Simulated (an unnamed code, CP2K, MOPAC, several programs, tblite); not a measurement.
Energy against volume for MgCd3Te4, ordered on the zincblende lattice (P-43m) with 8 atoms a cell, at fixed shape and fractional coordinates, computed by several methods (PBE and r2SCAN, where shown, with plane waves in the unnamed code); the cell shown is that of r2SCAN. With free coordinates or axes held, a curve is too stiff, and on another method's shape its minimum isn't the method's own volume. Space group P-43m (No. 215), cubic; a = 6.534 Å in the conventional setting, 34.88 Å³ an atom. Mg is surrounded by 4 Te at 2.80 Å; Te is surrounded by 1 Mg at 2.80 Å and 3 Cd at 2.84 Å; Cd is surrounded by 4 Te at 2.84 Å. Computed, not measured; no magnetism was allowed, and whether the structure is a known phase isn't checked. Energies count from each curve's lowest point; fits are third-order Birch-Murnaghan.

```cif
data_structure
_symmetry_space_group_name_H-M 'P-43m'
_symmetry_Int_Tables_number 215
_cell_length_a 6.5344
_cell_length_b 6.5344
_cell_length_c 6.5344
_cell_angle_alpha 90.000
_cell_angle_beta 90.000
_cell_angle_gamma 90.000
_cell_volume 279.01
loop_
_atom_site_label
_atom_site_type_symbol
_atom_site_symmetry_multiplicity
_atom_site_Wyckoff_symbol
_atom_site_fract_x
_atom_site_fract_y
_atom_site_fract_z
_atom_site_occupancy
Mg1 Mg 1 a 0.00000 0.00000 0.00000 1
Te1 Te 4 e 0.24735 0.24735 0.24735 1
Cd1 Cd 3 c 0.50000 0.50000 0.00000 1
```

light PBE (260 eV, its own mesh), on the shape of the cell shown:
```tsv
V (Å³/atom)	E (meV/atom)
32.086	68.86
33.481	44.78
34.876	15.72
36.271	0.00
37.666	1.69
39.061	15.42
```
The points scatter about a smooth fit, as a low cutoff and a light mesh can make them, so no fit is quoted.

PBE, on the shape of its own relaxed cell:
```tsv
V (Å³/atom)	E (meV/atom)
33.645	15.58
34.719	3.63
35.793	0.00
36.866	3.38
37.940	12.70
```
V₀ = 35.78 Å³ an atom and B₀ = 35 GPa.

PM7 (MOPAC), on the shape of the cell shown, as a cluster of 64 atoms at the zone centre:
```
V (Å³/atom)  E (meV/atom)
     30.691          0.00
     32.784         83.19
     34.876        254.09
     36.969        477.44
     39.061        729.93
```
The lowest point is an end point, so the minimum isn't bracketed.

PBE/DZVP (CP2K), on the shape of the cell shown:

| V (Å³/atom) | E (meV/atom) |
| --- | --- |
| 30.691 | 130.50 |
| 32.784 | 46.62 |
| 34.876 | 6.81 |
| 36.969 | 0.00 |
| 39.061 | 17.04 |

V₀ = 36.44 Å³ an atom and B₀ = 34 GPa.

GFN1-xTB (tblite), on the shape of the cell shown, as a cluster of 64 atoms at the zone centre:
```csv
V (Å³/atom),E (meV/atom)
30.691,79.60
32.784,15.89
34.876,0.00
36.969,13.81
39.061,48.72
```
This method gives a far smaller gap than DFT, or none.
V₀ = 34.80 Å³ an atom and B₀ = 39 GPa.

Spin-orbit coupling is left out, which matters wherever the heavy atoms make up the band edges.

Wall time of the runs: PBE single point in the unnamed code (11 runs, 8 atoms), 1.3 to 9.8 s each on 2 threads. They ran on Arm Neoverse V2. Each time covers all that its run computed. The hosts were shared, so the times are rough. The unnamed code was a development build.
